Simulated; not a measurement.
A generator proposed this cell of Hf2S.

```
CELL_PARAMETERS angstrom
-3.32750 3.32750 2.57634
3.32750 -3.32750 2.57634
3.32750 3.32750 -2.57634
ATOMIC_POSITIONS crystal
Hf 0.15465 0.65465 0.80930
Hf 0.65465 0.84535 0.50000
Hf 0.34535 0.15465 0.50000
Hf 0.84535 0.34535 0.19070
S 0.75000 0.75000 0.00000
S 0.25000 0.25000 0.00000
```

These are results of DFT PBE, scalar-relativistic, plane waves, PAW, not measurements. Settings: cutoff 420 eV, Γ-centred mesh 4×4×4 on the computed 6-atom cell, Gaussian smearing of 0.10 eV; no spin polarisation.

The zero of energy is the elements' standard structures at the same level; no fitted shifts are applied.

Question: What does a single point on this coarse mesh give?

Answer: The pressure is -5.5 GPa (the mean over three directions, positive in compression), the largest force is 0.90 eV/Å, and the energy is −0.60 eV/atom against the elements. The shortest distance is 2.58 Å.

Question: How much does it gain on relaxing, and where does it end?

Answer: Relaxing gains about 0.27 eV/atom (the start's value is from the coarse mesh, so the gain is rough) in 10 ionic steps and ends at −0.87 eV/atom on the finer mesh. The symmetry stays I4/mcm (No. 140). The volume per atom shrinks by 4.8 %, from 19.0 to 18.1 Å³. The shortest distance goes from 2.58 Å (S–S) to 2.71 Å (Hf–S). The ratio c/a of the conventional cell changes by a factor of 1.20. Conventional cell: a = 6.155 Å, c = 5.736 Å. Hf has 4 S at 2.71 Å, 1 Hf at 2.86 Å, 6 Hf at 3.24–3.25 Å and 4 Hf at 3.51 Å; S has 8 Hf at 2.71 Å and 2 S at 2.87 Å.

The last run used a 10×10×10 mesh for its 6-atom cell and Gaussian smearing of 0.10 eV. Spin–orbit coupling, which can matter for Hf, is left out. The reference form of S is held partly by dispersion forces, which this level lacks. The relaxation can't lower the symmetry of the start. A structure relaxed within its symmetry needn't be a true minimum.

Wall-clock times with 6 atoms in the input, where recorded: PBE single point, 6.1 s; PBE cell relaxation (2 runs), 47 s to 3.4 min each. They ran on one thread of Arm Neoverse V1. Launch command: `dft run input.yaml --threads 1 --pin off --max-ram 2048MiB --backend cpu --events-out ev --progress --plain --runs-dir out`. This isn't a like-for-like benchmark. The hosts were shared, so the times are rough. The program was a development build.
